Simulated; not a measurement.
**W, diamond: geometry optimisation**

Theory: DFT, BLYP, plane waves (420 eV) with PAW, scalar-relativistic. The PAW files were generated under PBE, with cores re-solved for the functional.

k-point mesh 10×10×10, Fermi-Dirac smearing 0.1 eV, no spin polarisation. Cell and atoms relax.

Starting structure:

```yaml
crystal:
  lattice:
    - [0.0, 2.7760741367, 2.7760741367]
    - [2.7760741367, 0.0, 2.7760741367]
    - [2.7760741367, 2.7760741367, 0.0]
  atoms:
    - { symbol: W, position: [0.125, 0.125, 0.125] }
    - { symbol: W, position: [0.875, 0.875, 0.875] }
hamiltonian:
  xc: blyp
  pseudopotentials:
    kind: paw
    paw:
      W: "pseudopotentials/W.paw"
basis:
  ecutwfc: 420
  fft_grid_basis: typed
kpoints:
  mp_grid: { grid: [10, 10, 10], shift: [0, 0, 0] }
magnetization:
  spin_polarized: false
scf:
  occupations: { method: fermi_dirac, width: 0.1 }
relax:
  max_steps: 60
  f_tol: 0.01
  cell: {}
output:
  write_density: true
  write_potential: true
  elf: true
  volumetric_format: npy
```

Problem. What cell does the relaxation end in?

Solution. Fd-3m with a = 5.915 Å; 25.87 Å³ per atom against 21.39 at the start (20.9 %).

Problem. How much energy does the relaxation gain?

Solution. 357.1 meV per atom.

Time and hardware: the BLYP relaxation behind this (2 atoms in its input) took 10 s (wall time) on 2 threads of Arm Neoverse N1. The host was shared with other jobs. The program was a development build.
